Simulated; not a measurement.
**Forms of Zn3In4O: one energy to predict**

All numbers below come from DFT PBE, scalar-relativistic, plane waves, PAW. All cells share a 420 eV cutoff and Γ-centred k meshes spaced about 0.3 Å⁻¹ or finer (0.25 for metals, 2π included). No spin polarisation.

All energies are static (0 K, no zero-point motion). Rows are sorted by volume; energies count from the lowest form computed. Coordination counts In or Zn atoms around O (for each partner element, those within 1.25 times its shortest distance or 1.15 times the sum of covalent radii, where it is the nearest in units of that sum or under 1.3; the shortest distance is added where it exceeds 1.18 times the sum of covalent radii).

```csv
row,form,source,atoms,coordination,V (Å³/atom),gap on mesh (eV),ΔE (meV/atom)
1,P-3m1,invented,8,O 6 from 2.5 Å,20.1,0,69
2,P3m1,invented,8,O 4,20.9,0,0
3,Cmmm,invented,8,O 6,21.1,0,83
4,R3m,invented,8,O 4,21.2,0,?
5,I-43m,invented,8,O 4,21.5,0,90
6,P-4m2,invented,8,O 4,22.4,0,108
```

The cell of row 4:

```xyz
8
Lattice="4.1583 2.4008 2.8303 -4.1583 2.4008 2.8303 0.0000 -4.8016 2.8303" Properties=species:S:1:pos:R:3 pbc="T T T"
Zn    2.5347   -1.4634    5.4383
Zn    0.0000    2.9268    5.4383
Zn   -2.5347   -1.4634    5.4383
In    0.0000    0.0000    5.2694
In   -2.5730    1.4855    4.9364
In    0.0000   -2.9710    4.9364
In    2.5730    1.4855    4.9364
O     0.0000    0.0000    7.5057
```

**Question.** Estimate the missing energy, and say where the row ranks.

**Answer.** 47 meV/atom, which puts it above row 2 and below row 1. Counting In or Zn atoms around O, row 4 and the lowest form (row 2) both have O 4.

An observed structure of this formula, if there is one, may be missing.

For metals, differences of a few meV/atom aren't resolved. Cells relaxed within their symmetry can be saddle points. Some structure types and database cells were kept out of the candidates from the start, so a known form may be missing.

Time and hardware: 13 of the runs behind this (1 unconverged or failed) lasted 11 s to 27 min of wall time each (median 75 s), on 1 to 3 threads of Intel Xeon 6975P-C (Granite Rapids). For example: PBE cell relaxation (11 runs, 8 atoms), 11 s to 5.9 min each on one thread; PBE phonon run, 27 min on 3 threads. Launch command of the longest: `dft run input.yaml --threads 3 --pin off --max-ram 7680MiB --backend cpu --events-out ev --progress --plain --runs-dir out`. The times give a sense of scale, and aren't a controlled comparison. The hosts were shared, so the times are rough. The program was a development build.
